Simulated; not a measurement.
A single-point calculation of wurtzite AlP with a PAW code, at the level r2SCAN. The cell was relaxed with r2SCAN and then strained (epitaxial +5.0 % in the xy plane, free normal strain -2.11 %), with the atoms relaxed again with r2SCAN; k points keep the names of the unstrained zone.

```yaml
crystal:
  lattice:
    - [4.0598958521, 0.0, 0.0]
    - [-2.029947926, 3.5159729446, 0.0]
    - [0.0, 0.0, 6.2179333398]
  atoms:
    - { symbol: Al, position: [0.3333333333, 0.6666666667, -0.0044769983] }
    - { symbol: Al, position: [0.6666666667, 0.3333333333, 0.4955230017] }
    - { symbol: P, position: [0.3333333333, 0.6666666667, 0.3794769983] }
    - { symbol: P, position: [0.6666666667, 0.3333333333, 0.8794769983] }
kpoints:
  mp_grid: { grid: [12, 12, 4] }
  band_path:
    path:
      - [0.0, 0.0, 0.0]
      - [0.5, 0.0, 0.0]
      - [0.3333333333, 0.3333333333, 0.0]
      - [0.0, 0.0, 0.5]
      - [0.5, 0.0, 0.5]
      - [0.3333333333, 0.3333333333, 0.5]
    npoints: 1
hamiltonian:
  xc: r2scan
scf:
  occupations: { method: fixed }
  n_extra_bands: 5
output:
  forces: true
  stress: true
  eigenvalues: true
```

Some lines of the output have been replaced by numbered gaps.
```
Pseudopotential: Al, paw, valence charge 3, recommended cutoff 500 eV (meta_gga)
Pseudopotential: P, paw, valence charge 5, recommended cutoff 500 eV (meta_gga)
Functional definition: r2SCAN
Crystal: 4 atoms, lattice volume = 88.758 Å³
Basis set: ecut = 500 eV, 2261 PW (Γ)
Bands: 13, of which v1, the nominal top of the filled ones, is band 8 counted from 1 (7 counted from 0)
[1]
SCF converged after 7 iterations
Free energy (F): -2601.872705 eV
[2]
--- Stress (GPa, compression-positive) ---
[3]
--- Band table (eV; the first three rows and the last of 57) ---
[4]
```

The rows of the band table are 0: (0, 0, 0) = Γ, 1: (0, 0, 1/4), 2: (0, 0, -1/2) = A, 56: (1/3, 1/3, -1/2) = H.

**Question.** Give the withheld lines. They hold the Fermi energy and the band table, the stress, the symmetry found.

**Answer.**
```
[1]
Symmetry: 12 space group operations
Space group: P63mc (ITA 186)
[2]
Fermi energy:    4.371602 eV
[3]
       -8.680753       0.000000       0.000000
        0.000000      -8.680753       0.000000
        0.000000       0.000000       0.031370
  P = ⅓ Tr σ = -5.7767 GPa (-57.767 kbar)
[4]
  k-point 0: bands = […, -1.0883, 2.9624, 2.9624, 4.0785, 4.0785, 4.3716, 6.1184, 7.4449, 8.4337, 8.4337, …]
  k-point 1: bands = […, -0.3587, 3.0983, 3.0983, 3.2104, 3.8804, 3.8804, 6.3865, 7.8610, 8.5452, 8.5452, …]
  k-point 2: bands = […, 1.2990, 1.2990, 3.4591, 3.4591, 3.4591, 3.4591, 7.1365, 7.1365, 8.9927, 8.9927, …]
  k-point 56: bands = […, -1.0164, -1.0164, 0.9705, 0.9705, 3.2668, 3.2668, 7.9557, 7.9557, 9.6766, 9.6766, …]
```
Only the leading digits can be foreseen; the rest is this run's record.

Run as `dft run input.yaml --threads 4 --pin off --max-ram 4608MiB --backend cpu --events-out ev --progress --plain --runs-dir out`. Wall time 6.3 s on 4 threads of Intel(R) Xeon(R) Processor @ 2.70GHz, on a shared host, load about 0.9 per core; peak host memory 0.54 GiB.

Values at 0 K without nuclear motion; spin polarisation is off, and the phase may be a hypothetical one.
